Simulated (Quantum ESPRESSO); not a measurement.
A calculation with Quantum ESPRESSO 7.5 of Pd3Au4 (ASE script, structure from a POSCAR):

run.py

```python
import numpy as np
from ase.calculators.espresso import Espresso, EspressoProfile
from ase.io import read

atoms = read('POSCAR')

input_data = {
    'control': {'calculation': 'scf', 'prefix': 'pwscf', 'outdir': './tmp', 'tprnfor': True, 'tstress': True, 'disk_io': 'nowf'},
    'system': {'ecutwfc': 60.0, 'nbnd': 82, 'occupations': 'smearing', 'smearing': 'fd', 'degauss': 0.00367493},
    'electrons': {'conv_thr': 1.4e-09, 'electron_maxstep': 120, 'mixing_beta': 0.5},
}
pseudopotentials = {'Au': 'Au_ONCV_PBE-1.0.oncvpsp.upf', 'Pd': 'Pd_ONCV_PBE-1.0.oncvpsp.upf'}
profile = EspressoProfile(command='pw.x', pseudo_dir='pseudo')
dft = Espresso(profile=profile, input_data=input_data, pseudopotentials=pseudopotentials, kpts=(5, 5, 5), koffset=(0, 0, 0))
atoms.calc = dft

print(f'energy {atoms.get_potential_energy():.8f} eV')
print('forces (eV/A)')
print(np.round(atoms.get_forces(), 6))
print('stress (eV/A^3, Voigt)')
print(np.round(atoms.get_stress(), 8))
print(f'Fermi level {dft.get_fermi_level():.4f} eV')
```

The input POSCAR:

```
Pd3Au4
1.0
    5.1196432100      0.0000000000      0.0000000000
    0.0000000000      5.1196432100      0.0000000000
    0.0000000000      0.0000000000      5.1196432100
Pd Au
3 4
Direct
    0.0000000000      0.0000000000      0.5000000000
    0.5000000000      0.0000000000      0.0000000000
    0.0000000000      0.5000000000      0.0000000000
    0.7237776700      0.2762223300      0.2762223300
    0.2762223300      0.7237776700      0.2762223300
    0.2762223300      0.2762223300      0.7237776700
    0.7237776700      0.7237776700      0.7237776700
```

Potentials or basis: SSSP 1.3 efficiency PBE.

Command:

```console
$ OMP_NUM_THREADS=1 python run.py
```

The cell was built by a generator and needn't be a form met in nature.

Write the same calculation in another form: native input, structure typed inline.

As run:

File pw.in:

```
&CONTROL
  calculation = 'scf'
  prefix = 'pwscf'
  outdir = './tmp'
  pseudo_dir = './pseudo'
  tprnfor = .true.
  tstress = .true.
  disk_io = 'nowf'
/
&SYSTEM
  ibrav = 0
  nat = 7
  ntyp = 2
  ecutwfc = 60
  nbnd = 82
  occupations = 'smearing'
  smearing = 'fd'
  degauss = 0.00367493
/
&ELECTRONS
  conv_thr = 1.4d-09
  electron_maxstep = 120
  mixing_beta = 0.5
/
ATOMIC_SPECIES
Pd   106.4200 Pd_ONCV_PBE-1.0.oncvpsp.upf
Au   196.9666 Au_ONCV_PBE-1.0.oncvpsp.upf
CELL_PARAMETERS angstrom
   5.1196432100    0.0000000000    0.0000000000
   0.0000000000    5.1196432100    0.0000000000
   0.0000000000    0.0000000000    5.1196432100
ATOMIC_POSITIONS crystal
Pd     0.0000000000    0.0000000000    0.5000000000
Pd     0.5000000000    0.0000000000    0.0000000000
Pd     0.0000000000    0.5000000000    0.0000000000
Au     0.7237776700    0.2762223300    0.2762223300
Au     0.2762223300    0.7237776700    0.2762223300
Au     0.2762223300    0.2762223300    0.7237776700
Au     0.7237776700    0.7237776700    0.7237776700
K_POINTS automatic
5 5 5 0 0 0
```

Potentials or basis: SSSP 1.3 efficiency PBE.

Run with:

```sh
$ OMP_NUM_THREADS=1 pw.x -in pw.in > pw.out
```

Both were run:

|  | ASE script, structure from a POSCAR | native input, structure typed inline |
| --- | --- | --- |
| Pressure | 44.7 GPa | 44.7 GPa |
| Largest force | 6.189 eV/Å | 6.189 eV/Å |
| Band gap on the k mesh | none (metal or under the smearing width) | none (metal or under the smearing width) |

Keys that steer only the numerical path or the files written may differ.

Caveat: the pressure on the cell as given is tens of GPa; forces of over 1 eV/Å show positions far from the minimum, so gaps and moduli don't describe the material at rest.

Cost: of two timed runs behind this (PBE single point; inputs of 7 atoms), the shorter took 93 s of wall time and the longer 99 s, on one thread of AMD EPYC 7R13 (Zen 3). The hosts were shared with other jobs, which can slow a run.
